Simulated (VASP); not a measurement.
# KCl: thermal conductivity by swapped velocities (Müller-Plathe)

KCl, Fm-3m (no. 225), 320 atoms in the cell. PBE, reverse non-equilibrium molecular dynamics; PAW potentials K_pv, Cl (PBE set).

Ensemble: NVE with velocity swaps; Target temperature (K): 700; Forces from: machine-learned force field; Force field trained on: 24 atoms, 2x2x1 mesh.

## Input

INCAR.step1:
```
SYSTEM = KCl
IBRION = 0
ISIF = 2
ISYM = 0
LANGEVIN_GAMMA = 10 10
MDALGO = 3
ML_LMLFF = .True.
ML_MODE = run
ML_OUTBLOCK = 10
NSW = 4000
POTIM = 2.0
RANDOM_SEED = 150002 0 0
TEBEG = 700
TEEND = 700
```

INCAR.step2:
```
SYSTEM = KCl
ANDERSEN_PROB = 0.0
FMP_ACTIVE = .TRUE. .TRUE.
FMP_DIRECTION = 3
FMP_PERIOD = 200
FMP_SNUMBER = 12
FMP_SWAPNUM = 1
IBRION = 0
ISIF = 2
ISYM = 0
MDALGO = 1
ML_LMLFF = .True.
ML_MODE = run
ML_OUTBLOCK = 200
NSW = 60000
POTIM = 2.0
RANDOM_SEED = 150002 0 0
TEBEG = 700
TEEND = 700
```

KPOINTS:
```
k-points
0
Gamma
  1 1 1
```

POSCAR.step1:
```
KCl
1.0
   12.5858800000      0.0000000000      0.0000000000
    0.0000000000     12.5858800000      0.0000000000
    0.0000000000      0.0000000000     62.9294000000
K Cl
160 160
Direct
    0.0000000000      0.0000000000      0.0000000000
    0.0000000000      0.0000000000      0.1000000000
    0.0000000000      0.0000000000      0.2000000000
    0.0000000000      0.0000000000      0.3000000000
    0.0000000000      0.0000000000      0.4000000000
    0.0000000000      0.0000000000      0.5000000000
    0.0000000000      0.0000000000      0.6000000000
    0.0000000000      0.0000000000      0.7000000000
    0.0000000000      0.0000000000      0.8000000000
    0.0000000000      0.0000000000      0.9000000000
    0.0000000000      0.5000000000      0.0000000000
    0.0000000000      0.5000000000      0.1000000000
    0.0000000000      0.5000000000      0.2000000000
    0.0000000000      0.5000000000      0.3000000000
    0.0000000000      0.5000000000      0.4000000000
    0.0000000000      0.5000000000      0.5000000000
    0.0000000000      0.5000000000      0.6000000000
    0.0000000000      0.5000000000      0.7000000000
    0.0000000000      0.5000000000      0.8000000000
    0.0000000000      0.5000000000      0.9000000000
    0.5000000000      0.0000000000      0.0000000000
    0.5000000000      0.0000000000      0.1000000000
    0.5000000000      0.0000000000      0.2000000000
    0.5000000000      0.0000000000      0.3000000000
    0.5000000000      0.0000000000      0.4000000000
    0.5000000000      0.0000000000      0.5000000000
    0.5000000000      0.0000000000      0.6000000000
    0.5000000000      0.0000000000      0.7000000000
    0.5000000000      0.0000000000      0.8000000000
    0.5000000000      0.0000000000      0.9000000000
    0.5000000000      0.5000000000      0.0000000000
    0.5000000000      0.5000000000      0.1000000000
    0.5000000000      0.5000000000      0.2000000000
    0.5000000000      0.5000000000      0.3000000000
    0.5000000000      0.5000000000      0.4000000000
    0.5000000000      0.5000000000      0.5000000000
    0.5000000000      0.5000000000      0.6000000000
    0.5000000000      0.5000000000      0.7000000000
    0.5000000000      0.5000000000      0.8000000000
    0.5000000000      0.5000000000      0.9000000000
    0.0000000000      0.2500000000      0.0500000000
    0.0000000000      0.2500000000      0.1500000000
    0.0000000000      0.2500000000      0.2500000000
    0.0000000000      0.2500000000      0.3500000000
    0.0000000000      0.2500000000      0.4500000000
    0.0000000000      0.2500000000      0.5500000000
    0.0000000000      0.2500000000      0.6500000000
    0.0000000000      0.2500000000      0.7500000000
    0.0000000000      0.2500000000      0.8500000000
    0.0000000000      0.2500000000      0.9500000000
    0.0000000000      0.7500000000      0.0500000000
    0.0000000000      0.7500000000      0.1500000000
    0.0000000000      0.7500000000      0.2500000000
    0.0000000000      0.7500000000      0.3500000000
    0.0000000000      0.7500000000      0.4500000000
    0.0000000000      0.7500000000      0.5500000000
    0.0000000000      0.7500000000      0.6500000000
    0.0000000000      0.7500000000      0.7500000000
    0.0000000000      0.7500000000      0.8500000000
    0.0000000000      0.7500000000      0.9500000000
    0.5000000000      0.2500000000      0.0500000000
    0.5000000000      0.2500000000      0.1500000000
    0.5000000000      0.2500000000      0.2500000000
    0.5000000000      0.2500000000      0.3500000000
    0.5000000000      0.2500000000      0.4500000000
    0.5000000000      0.2500000000      0.5500000000
    0.5000000000      0.2500000000      0.6500000000
    0.5000000000      0.2500000000      0.7500000000
    0.5000000000      0.2500000000      0.8500000000
[... 199 lines left out ...]
    0.5000000000      0.0000000000      0.8500000000
    0.5000000000      0.0000000000      0.9500000000
    0.5000000000      0.5000000000      0.0500000000
    0.5000000000      0.5000000000      0.1500000000
    0.5000000000      0.5000000000      0.2500000000
    0.5000000000      0.5000000000      0.3500000000
    0.5000000000      0.5000000000      0.4500000000
    0.5000000000      0.5000000000      0.5500000000
    0.5000000000      0.5000000000      0.6500000000
    0.5000000000      0.5000000000      0.7500000000
    0.5000000000      0.5000000000      0.8500000000
    0.5000000000      0.5000000000      0.9500000000
    0.0000000000      0.2500000000      0.0000000000
    0.0000000000      0.2500000000      0.1000000000
    0.0000000000      0.2500000000      0.2000000000
    0.0000000000      0.2500000000      0.3000000000
    0.0000000000      0.2500000000      0.4000000000
    0.0000000000      0.2500000000      0.5000000000
    0.0000000000      0.2500000000      0.6000000000
    0.0000000000      0.2500000000      0.7000000000
    0.0000000000      0.2500000000      0.8000000000
    0.0000000000      0.2500000000      0.9000000000
    0.0000000000      0.7500000000      0.0000000000
    0.0000000000      0.7500000000      0.1000000000
    0.0000000000      0.7500000000      0.2000000000
    0.0000000000      0.7500000000      0.3000000000
    0.0000000000      0.7500000000      0.4000000000
    0.0000000000      0.7500000000      0.5000000000
    0.0000000000      0.7500000000      0.6000000000
    0.0000000000      0.7500000000      0.7000000000
    0.0000000000      0.7500000000      0.8000000000
    0.0000000000      0.7500000000      0.9000000000
    0.5000000000      0.2500000000      0.0000000000
    0.5000000000      0.2500000000      0.1000000000
    0.5000000000      0.2500000000      0.2000000000
    0.5000000000      0.2500000000      0.3000000000
    0.5000000000      0.2500000000      0.4000000000
    0.5000000000      0.2500000000      0.5000000000
    0.5000000000      0.2500000000      0.6000000000
    0.5000000000      0.2500000000      0.7000000000
    0.5000000000      0.2500000000      0.8000000000
    0.5000000000      0.2500000000      0.9000000000
    0.5000000000      0.7500000000      0.0000000000
    0.5000000000      0.7500000000      0.1000000000
    0.5000000000      0.7500000000      0.2000000000
    0.5000000000      0.7500000000      0.3000000000
    0.5000000000      0.7500000000      0.4000000000
    0.5000000000      0.7500000000      0.5000000000
    0.5000000000      0.7500000000      0.6000000000
    0.5000000000      0.7500000000      0.7000000000
    0.5000000000      0.7500000000      0.8000000000
    0.5000000000      0.7500000000      0.9000000000
```

Commands (each step's output is kept before the next begins):
```
cat potpaw_PBE.64/K_pv/POTCAR potpaw_PBE.64/Cl/POTCAR > POTCAR
cp ../ML_FF ML_FF
cp INCAR.step1 INCAR
cp POSCAR.step1 POSCAR
mpirun -np 8 vasp_std > vasp.out
cp CONTCAR POSCAR
cp ../ML_FF ML_FF
cp INCAR.step2 INCAR
mpirun -np 8 vasp_std > vasp.out
```

## Result

- Thermal conductivity (W/(m K)): 0.92
- Temperature gradient (K/Å): 3.74
- Heat flux (W/m²): 3.46e10
- Energy moved per swap (eV): 0.274
- Length of the cell (Å): 62.9
- Mean temperature (K): 701

Temperature along the cell:

| Slab | Temperature (K) | Atoms |
|---|---|---|
| 1 | 648 | 30.8 |
| 2 | 676 | 32.0 |
| 3 | 676 | 17.5 |
| 4 | 705 | 30.5 |
| 5 | 717 | 32.0 |
| 6 | 755 | 17.6 |
| 7 | 765 | 30.4 |
| 8 | 721 | 32.0 |
| 9 | 720 | 17.5 |
| 10 | 698 | 30.6 |
| 11 | 680 | 32.0 |
| 12 | 643 | 17.3 |

REPORT:
```
MDALGO =   1
         ANDERSEN_PROB =  0.00000000
           FMP_SNUMBER =   12
         FMP_DIRECTION =  3
            FMP_PERIOD =     200
           FMP_SWAPNUM =     1
            FMP_ACTIVE =  T T
               SCALING =       0
                 CNEXP =     9.000   14.000
           RANDOM_SEED =            150002                0                0

   original number of atomic DOF:        957
   number of independent constraints:      0
   number of active DOF:                 957

========================================
         MD step No.     200
========================================

  >Mueller_Plathe_Method
   tat>        1       1    78.521
   tat>        2       2    77.667
   tat>        3       3   602.872
   tat>        4       4   370.648
   tat>        5       5  1416.605
   tat>        6       7   542.596
   tat>        7       8   429.853
   tat>        8       9   642.866
   tat>        9      10  1633.913
   tat>       10      11   512.292
   tat>       11       1   634.381
   tat>       12       2   502.926
   tat>       13       3   665.905
   tat>       14       4  2331.418
   tat>       15       5  1627.174
   tat>       16       7  1070.093
[... left out ...]
   tat>       44       5   579.160
   tat>       45       6   730.746
   tat>       46       7   520.961
   tat>       47       8  3249.929
   tat>       48      10  1790.128
   tat>       49      11  1339.461
   tat>       50      12   205.789
   tat>       51       1   620.083
   tat>       52       2   420.684
   tat>       53       4  1252.703
   tat>       54       5   167.221
   tat>       55       6  1454.597
   tat>       56       7   797.106
   tat>       57       8   502.149
   tat>       58      10   378.303
   tat>       59      11   406.603
   tat>       60      12   478.487
   tat>       61       1   165.381
   tat>       62       2   782.973
   tat>       63       3   530.228
   tat>       64       5   705.309
   tat>       65       6   413.958
   tat>       66       7    48.414
   tat>       67       8   509.344
   tat>       68
```

REPORT.step1:
```
MDALGO =   3
        LANGEVIN_GAMMA =    10.000   10.000
               SCALING =       0
                 CNEXP =     9.000   14.000
           RANDOM_SEED =            150002                0                0

   original number of atomic DOF:        960
   number of independent constraints:      0
   number of active DOF:                 960

  Atomic velocities initialized by STEP_tb

========================================
         MD step No.      10
========================================

  >Energies
                    E_tot             E_pot             E_kin               EPS                ES
   e_b>   -0.10514984E+04   -0.10759873E+04    0.24488923E+02    0.00000000E+00    0.00000000E+00

  >Temperature
               T_sim     T_inst
   tmprt>    700.000    592.043

           RANDOM_SEED =            150002            21120                0

[... steps left out ...]

========================================
         MD step No.    4000
========================================

  >Energies
                    E_tot             E_pot             E_kin               EPS                ES
   e_b>   -0.10225565E+04   -0.10514194E+04    0.28862808E+02    0.00000000E+00    0.00000000E+00

  >Temperature
               T_sim     T_inst
   tmprt>    700.000    697.785

           RANDOM_SEED =            150002           681920                7
```

OSZICAR:
```
200 T=   704. E= -.10221292E+04 F= -.10511536E+04 E0= -.10511536E+04  EK= 0.29024E+02 SP= 0.00E+00 SK= 0.00E+00
    400 T=   693. E= -.10221288E+04 F= -.10507223E+04 E0= -.10507223E+04  EK= 0.28594E+02 SP= 0.00E+00 SK= 0.00E+00
    600 T=   693. E= -.10221251E+04 F= -.10506880E+04 E0= -.10506880E+04  EK= 0.28563E+02 SP= 0.00E+00 SK= 0.00E+00
    800 T=   706. E= -.10221259E+04 F= -.10512447E+04 E0= -.10512447E+04  EK= 0.29119E+02 SP= 0.00E+00 SK= 0.00E+00
   1000 T=   707. E= -.10221278E+04 F= -.10512748E+04 E0= -.10512748E+04  EK= 0.29147E+02 SP= 0.00E+00 SK= 0.00E+00
   1200 T=   716. E= -.10221259E+04 F= -.10516450E+04 E0= -.10516450E+04  EK= 0.29519E+02 SP= 0.00E+00 SK= 0.00E+00
   1400 T=   682. E= -.10221269E+04 F= -.10502303E+04 E0= -.10502303E+04  EK= 0.28103E+02 SP= 0.00E+00 SK= 0.00E+00
   1600 T=   701. E= -.10221280E+04 F= -.10510197E+04 E0= -.10510197E+04  EK= 0.28892E+02 SP= 0.00E+00 SK= 0.00E+00
   1800 T=   719. E= -.10221282E+04 F= -.10517926E+04 E0= -.10517926E+04  EK= 0.29664E+02 SP= 0.00E+00 SK= 0.00E+00
   2000 T=   711. E= -.10221284E+04 F= -.10514521E+04 E0= -.10514521E+04  EK= 0.29324E+02 SP= 0.00E+00 SK= 0.00E+00
[... left out ...]
  50800 T=   715. E= -.10221267E+04 F= -.10516156E+04 E0= -.10516156E+04  EK= 0.29489E+02 SP= 0.00E+00 SK= 0.00E+00
  52400 T=   702. E= -.10221312E+04 F= -.10510596E+04 E0= -.10510596E+04  EK= 0.28928E+02 SP= 0.00E+00 SK= 0.00E+00
  53800 T=   691. E= -.10221261E+04 F= -.10506109E+04 E0= -.10506109E+04  EK= 0.28485E+02 SP= 0.00E+00 SK= 0.00E+00
  55400 T=   730. E= -.10221353E+04 F= -.10522460E+04 E0= -.10522460E+04  EK= 0.30111E+02 SP= 0.00E+00 SK= 0.00E+00
  57000 T=   729. E= -.10221321E+04 F= -.10521855E+04 E0= -.10521855E+04  EK= 0.30053E+02 SP= 0.00E+00 SK= 0.00E+00
  58400 T=   736. E= -.10221310E+04 F= -.10524712E+04 E0= -.10524712E+04  EK= 0.30340E+02 SP= 0.00E+00 SK= 0.00E+00
  60000 T=   671. E= -.10221231E+04 F= -.10498002E+04 E0= -.10498002E+04  EK= 0.27677E+02 SP= 0.00E+00 SK= 0.00E+00
```

OSZICAR.step1:
```
10 T=   592. E= -.10514984E+04 F= -.10759873E+04 E0= -.10759873E+04  EK= 0.24489E+02 SP= 0.00E+00 SK= 0.00E+00
     20 T=   403. E= -.10495133E+04 F= -.10661882E+04 E0= -.10661882E+04  EK= 0.16675E+02 SP= 0.00E+00 SK= 0.00E+00
     30 T=   404. E= -.10433162E+04 F= -.10600449E+04 E0= -.10600449E+04  EK= 0.16729E+02 SP= 0.00E+00 SK= 0.00E+00
     40 T=   473. E= -.10391972E+04 F= -.10587636E+04 E0= -.10587636E+04  EK= 0.19566E+02 SP= 0.00E+00 SK= 0.00E+00
     50 T=   529. E= -.10355893E+04 F= -.10574768E+04 E0= -.10574768E+04  EK= 0.21887E+02 SP= 0.00E+00 SK= 0.00E+00
     60 T=   577. E= -.10324127E+04 F= -.10562940E+04 E0= -.10562940E+04  EK= 0.23881E+02 SP= 0.00E+00 SK= 0.00E+00
     70 T=   581. E= -.10309720E+04 F= -.10549873E+04 E0= -.10549873E+04  EK= 0.24015E+02 SP= 0.00E+00 SK= 0.00E+00
     80 T=   600. E= -.10287960E+04 F= -.10536031E+04 E0= -.10536031E+04  EK= 0.24807E+02 SP= 0.00E+00 SK= 0.00E+00
     90 T=   605. E= -.10284498E+04 F= -.10534611E+04 E0= -.10534611E+04  EK= 0.25011E+02 SP= 0.00E+00 SK= 0.00E+00
    100 T=   644. E= -.10280718E+04 F= -.10546997E+04 E0= -.10546997E+04  EK= 0.26628E+02 SP= 0.00E+00 SK= 0.00E+00
[... left out ...]
   3390 T=   765. E= -.10190291E+04 F= -.10506783E+04 E0= -.10506783E+04  EK= 0.31649E+02 SP= 0.00E+00 SK= 0.00E+00
   3490 T=   676. E= -.10235172E+04 F= -.10514784E+04 E0= -.10514784E+04  EK= 0.27961E+02 SP= 0.00E+00 SK= 0.00E+00
   3590 T=   769. E= -.10193307E+04 F= -.10511471E+04 E0= -.10511471E+04  EK= 0.31816E+02 SP= 0.00E+00 SK= 0.00E+00
   3690 T=   740. E= -.10228551E+04 F= -.10534838E+04 E0= -.10534838E+04  EK= 0.30629E+02 SP= 0.00E+00 SK= 0.00E+00
   3800 T=   668. E= -.10209970E+04 F= -.10486279E+04 E0= -.10486279E+04  EK= 0.27631E+02 SP= 0.00E+00 SK= 0.00E+00
   3900 T=   664. E= -.10260020E+04 F= -.10534713E+04 E0= -.10534713E+04  EK= 0.27469E+02 SP= 0.00E+00 SK= 0.00E+00
   4000 T=   698. E= -.10225565E+04 F= -.10514194E+04 E0= -.10514194E+04  EK= 0.28863E+02 SP= 0.00E+00 SK= 0.00E+00
```

Limits: the forces come from a machine-learned force field (ML_FF) trained on 24 atoms, 2x2x1 mesh in a run that isn't shown, not from a calculation at each step; phonons with free paths longer than the cell are missing, so the conductivity lies far below the bulk's, by a factor of ten to a hundred and more in good conductors, and single runs scatter by up to a third; cells of several lengths, 1/conductivity against 1/length, lead to the bulk value.

VASP 6.6.1 took 880 s on 8 cores (Intel Xeon Platinum 8259CL @ 2.50GHz (Skylake/Cascade Lake)), a shared host.
